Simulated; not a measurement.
Method: DFT PBE, scalar-relativistic, plane waves, PAW. Settings: cutoff 420 eV, Γ-centred meshes spaced at most about 0.3 Å⁻¹, and about 0.25 Å⁻¹ or finer for metals (2π included), Gaussian smearing. No spin polarisation in the final relaxations.

Temperature and zero-point effects are left out. All come from trial cells, and lower structures may exist.

Question: Which of these relaxed structures of LiAlH4 is the lowest in energy?
1.

```xyz
18
Lattice="7.0675 0.0000 0.0000 0.0000 7.0675 0.0000 0.0000 0.0000 7.0675" Properties=species:S:1:pos:R:3 pbc="T T T"
Li    0.0000    3.5338    0.0000
Li    0.0000    0.0000    3.5338
Li    3.5338    0.0000    0.0000
Al    3.5338    0.0000    3.5338
Al    3.5338    3.5338    0.0000
Al    0.0000    3.5338    3.5338
H     5.2027    3.5338    0.0000
H     1.8648    3.5338    0.0000
H     0.0000    3.5338    5.2027
H     0.0000    3.5338    1.8648
H     5.2027    0.0000    3.5338
H     1.8648    0.0000    3.5338
H     0.0000    5.2027    3.5338
H     0.0000    1.8648    3.5338
H     3.5338    0.0000    5.2027
H     3.5338    0.0000    1.8648
H     3.5338    5.2027    0.0000
H     3.5338    1.8648    0.0000
```

2.

```xyz
12
Lattice="5.0972 0.0000 0.0000 2.4926 4.5022 0.0000 0.0350 0.0581 8.8602" Properties=species:S:1:pos:R:3 pbc="T T T"
Li    2.5205    1.4438    0.4988
Li    5.0892    3.0994    4.9233
Al    2.5624    1.6002    3.7933
Al    5.0743    2.9785    8.2095
H     2.8916    1.2139    2.2528
H     5.8713    1.8775    0.2783
H     3.4907    2.8530    8.5699
H     5.5647    4.4997    8.4945
H     2.9826    0.3592    4.7541
H     3.4149    2.9146    4.2382
H     6.0756    1.9316    3.9447
H     5.3222    2.6131    6.6483
```

Answer: 2. It has space group P1 (No. 1); the next, 1, with space group Pm-3m (No. 221), lies 0.34 eV/atom higher. Counting H atoms around Al and Li (those within 1.25 times the shortest such distance or 1.15 times the sum of covalent radii), the lowest and the next both have Li 4, Al 4.

With hydrogen, zero-point motion can shift such differences by 10 meV/atom or more. Cells relaxed within their symmetry can be saddle points. The part of the Crystallography Open Database at hand lists LiAlH4 in space group No. 14, which no cell shown has. Some structure types and database cells were kept out of the candidates from the start, so a known form may be missing.

Timing: of two of the runs behind this (PBE cell relaxation; inputs of 12 to 18 atoms), the shorter took 30 s of wall time and the longer 3 min, on one thread of Arm Neoverse V1 or Intel Xeon Platinum 8559C (Emerald Rapids). Launch command: `dft run input.yaml --threads 1 --pin off --max-ram 2048MiB --backend cpu --events-out ev --progress --plain --runs-dir out`. The hosts were shared, and the program was a development build.
